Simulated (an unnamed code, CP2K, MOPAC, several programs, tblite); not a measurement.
Energy against volume for In4PN3 as one 8-atom ordering (I-42m) on the zincblende lattice, at fixed shape and fractional coordinates, computed by several methods (PBE and r2SCAN, where shown, with plane waves in the unnamed code); the cell shown is that of r2SCAN. With free coordinates or axes held, a curve is too stiff, and on another method's shape its minimum isn't the method's own volume. The symmetry is I-42m (No. 121, tetragonal); a = 5.250 Å, c = 10.302 Å in the conventional setting, 17.75 Å³ an atom. N has 4 In at 2.21 Å; In has 3 N at 2.17–2.21 Å and 1 P at 2.48 Å; N has 4 In at 2.17 Å; P has 4 In at 2.48 Å. Simulation only: spin-unpolarised, and no claim that this is the phase found in nature. Energies count from each curve's lowest point; fits are third-order Birch-Murnaghan.

```
N In P
1.0
    -2.62517    2.62517    5.15090
     2.62517   -2.62517    5.15090
     2.62517    2.62517   -5.15090
N In P
3 4 1
Direct
  0.25000 0.75000 0.50000
  0.50000 0.50000 0.00000
  0.75000 0.25000 0.50000
  0.85966 0.41112 0.00000
  0.14034 0.14034 0.55146
  0.41112 0.85966 0.00000
  0.58888 0.58888 0.44854
  0.00000 0.00000 0.00000
```

r2SCAN, on the shape of its own relaxed cell:
```csv
V (Å³/atom),E (meV/atom)
16.684,25.71
17.216,6.06
17.749,0.00
18.281,5.44
18.814,20.60
```
V₀ = 17.75 Å³ an atom and B₀ = 115 GPa.

PM7 (MOPAC), on the shape of the cell shown, as a cluster of 64 atoms at the zone centre:
```csv
V (Å³/atom),E (meV/atom)
15.619,674.17
16.684,328.90
17.749,126.71
18.814,24.57
19.879,0.00
```
The lowest point is an end point, so the minimum isn't bracketed.

Q: PBE/DZVP (CP2K), on the shape of the cell shown, gives
```csv
V (Å³/atom),E (meV/atom)
15.619,191.90
16.684,66.97
17.749,9.28
18.814,0.00
19.879,25.54
```
What equilibrium volume and bulk modulus follow?

A: V₀ = 18.52 Å³ an atom and B₀ = 99 GPa.

GFN2-xTB (tblite), on the shape of the cell shown, as a cluster of 64 atoms at the zone centre:
```
V (Å³/atom)  E (meV/atom)
     15.619         44.12
     16.684          6.15
     17.749          0.00
     18.814         10.71
     19.879         12.58
```
The points scatter about a smooth fit, so no fit is quoted.

light PBE (260 eV, its own mesh), on the shape of the cell shown:
```tsv
V (Å³/atom)	E (meV/atom)
16.329	70.08
17.039	26.90
17.749	0.00
18.459	4.73
19.169	16.20
19.879	41.38
```
The points scatter about a smooth fit, as a low cutoff and a light mesh can make them, so no fit is quoted.

Wall time of the runs, where recorded: PBE single point in the unnamed code (6 runs, 8 atoms), 1.8 to 3.2 s each on 2 threads; r2SCAN single point in the unnamed code (5 runs, 8 atoms), 16 to 19 s each on 2 threads. They ran on Arm Neoverse V2. The times give a sense of scale, and aren't a controlled comparison. The hosts were shared, and the unnamed code was a development build.
